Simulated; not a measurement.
**5 guesses for Mg2CdS3 and where they end**

The calculation used an electronic-structure code, DFT PBE, scalar-relativistic, plane waves, PAW. All cells share a 420 eV cutoff and Γ-centred k meshes spaced about 0.3 Å⁻¹ or finer (0.25 for metals, 2π included). No spin polarisation in the final relaxations.

Each guess was relaxed in cell and atoms at zero pressure, within the symmetry of its start. These are static total energies at zero pressure. Coordination counts S atoms around Cd and Mg (those within 1.25 times the shortest such distance or 1.15 times the sum of covalent radii; a plus sign parts nearer from farther groups).

```
guess                            made from  start group  V start (Å³/atom)  end group  V end (Å³/atom)  coordination at the end  gap on mesh (eV)  E over the lowest end (meV/atom)
    1  a cell proposed by chemical analogy          R3m               20.0        R3m             20.6             Mg 3+3, Cd 4              1.79                                78
    2  a cell proposed by chemical analogy       Cmc2_1               22.9     Cmc2_1             24.0               Mg 4, Cd 4              2.56                                 0
    3  a cell proposed by chemical analogy         Immm               19.4       Immm             18.9               Mg 6, Cd 6              1.47                                61
    4  a cell proposed by chemical analogy        P-3m1               19.4      P-3m1             18.9               Mg 6, Cd 6              1.69                                57
    5  a cell proposed by chemical analogy       I4/mmm               19.4          ?                ?                        ?                 ?                                 ?
```

Guess 5 as it starts:

```xyz
6
Lattice="-1.9000 1.9000 8.0500 1.9000 -1.9000 8.0500 1.9000 1.9000 -8.0500" Properties=species:S:1:pos:R:3 pbc="T T T"
Mg    0.0000    0.0000    5.3667
Mg    0.0000    0.0000   10.7333
Cd    0.0000    0.0000    0.0000
S     0.0000    0.0000    2.6833
S     0.0000    0.0000   13.4167
S     0.0000    0.0000    8.0500
```

Question: Predict the end of this guess and its energy over the lowest end.

Answer: It ends in Mg and Cd ordered on rock salt sites, space group I4/mmm (No. 139), with a = 3.770 Å, c = 16.016 Å, 19.0 Å³/atom and a gap of 1.25 eV. It lies 63 meV/atom over the lowest end, within the noise of guess 3 and below guess 1. Counting S atoms around Cd and Mg, this end has Mg 6, Cd 6 and the lowest (guess 2) has Mg 4, Cd 4.

Space group I4/mmm (No. 139). a = 3.770 Å, b = 3.770 Å, c = 16.016 Å, α = 90.00°, β = 90.00°, γ = 90.00°
| atom | site | symmetry | x | y | z |
| --- | --- | --- | --- | --- | --- |
| Mg | 4e | 4mm | 0.0000 | 0.0000 | 0.3326 |
| Cd | 2a | 4/mmm | 0.0000 | 0.0000 | 0.0000 |
| S | 4e | 4mm | 0.0000 | 0.0000 | 0.1701 |
| S | 2b | 4/mmm | 0.5000 | 0.5000 | 0.0000 |

Formation energies are uncorrected and refer to the elements' standard structures at the same level.

Question: Is the lowest end bound against the elements?

Answer: Yes: its formation energy is −1.178 eV/atom. A negative formation energy is needed for stability but isn't enough: competing phases decide.

Kohn–Sham gaps at this level usually fall short of measured ones. The reference form of S is held partly by dispersion forces, which this level lacks. With atoms moved at random, Cmc2_1, P-3m1 and Immm came back. Without a clear test, and held by symmetry: I4/mmm and R3m. A lower structure may well exist outside this small set. Some candidate types were left out of the draw beforehand, so a known form may be missing.

Time and hardware: 10 of the runs behind this (PBE cell relaxation; inputs of 6 to 12 atoms) took 4.4 s to 2 min of wall time each (median 21 s), on one thread of Intel Xeon 6975P-C (Granite Rapids). Launch command: `dft run input.yaml --threads 1 --pin off --max-ram 2560MiB --backend cpu --events-out ev --progress --plain --runs-dir out`. The hosts were shared with other jobs. The program was a development build.
